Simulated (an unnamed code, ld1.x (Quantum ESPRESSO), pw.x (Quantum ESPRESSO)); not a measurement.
**From atom to crystal: ultrasoft potential for phosphorus**

- Element: phosphorus
- Generator: ld1.x (Quantum ESPRESSO) 7.5
- Type: ultrasoft
- Functional: PBE
- Relativity: scalar-relativistic
- Frozen core: [Ne]
- Valence charge: 5
- Reference configuration: 3s2 3p3
- Partial waves: 3s (bound): rcut 1.50, rcutus 1.65 bohr; 3s channel at -0.3 Ry: rcut 1.50, rcutus 1.65 bohr; 3p (bound): rcut 1.65, rcutus 2.15 bohr; 3p channel at 0.19 Ry: rcut 1.65, rcutus 2.15 bohr
- Local potential: all-electron potential smoothed inside 1.40 bohr (lloc = -1)
- Core correction: Bessel-smoothed model core, default radius (core density twice the valence density)
- Augmentation charge: PSQ, inside the norm-conserving radii

Atomic tests: cutoffs needed: 12 Ry and 18 Ry (the cutoffs (Ry, on a coarse ladder) from which the occupation-weighted sum of valence levels, in a spherical-Bessel basis at the reference potential, stays within 10 and 1 mRy of its value at 400 Ry); ghost test: no extra level below or beside the all-electron valence levels (s, p, d, f tested) (spherical-Bessel basis up to 400 Ry, 20 bohr box); largest excitation error: +31 meV (all-electron minus pseudo) for 3s2 3p0, out of 7 test configurations.

Crystal test: fcc P in pw.x 7.5, no spin, 14³ k-points, Fermi–Dirac smearing 0.01 Ry, cutoffs 40/320 Ry. The reference is all-electron LAPW (unnamed code) with the same functional, mesh and smearing; V0 and B0 come from Birch–Murnaghan fits to the pressures at five volumes. Errors are pseudo minus all-electron; Δ is the rms difference of the E(V) curves that follow from these fits, minima aligned, over ±6 % about the mean V0. Mesh and smearing are coarse, so the numbers serve the comparison and aren't converged zero-temperature values; the lattice is a test structure that the element need not adopt.

All-electron: a0 = 3.878 Å (V0 = 14.58 Å³/atom), B0 = 88.9 GPa.

Problem. How far does the potential miss the all-electron equation of state?

Solution. mean pressure error (GPa): +4.37; a0 (Å): 3.939; a0 error (%): +1.58; B0 error (%): -0.3; Δ (meV/atom): 13.6. This is a poor potential for the solid.

| V (Å³/atom) | P all-electron (GPa) | P pseudo (GPa) |
| --- | --- | --- |
| 14.029 | 3.66 | 8.86 |
| 14.398 | 1.11 | 5.86 |
| 14.767 | -1.13 | 3.20 |
| 15.136 | -3.12 | 0.83 |
| 15.505 | -4.89 | -1.28 |

Problem. At the middle volume, how do free energy and pressure move when the wave cutoff is lowered (ecutrho held at 320 Ry)?

Solution.

```csv
cutoff (Ry),shift of F (meV/atom),shift of P (GPa)
18,+15.9,-0.07
24,+7.5,-0.14
32,+0.8,-0.05
```

The run at the middle volume (104 k-points, 6 iterations) took about 4.4 s on one core of a shared host (Neoverse-V2, 96 threads, 742 GiB, load 72).
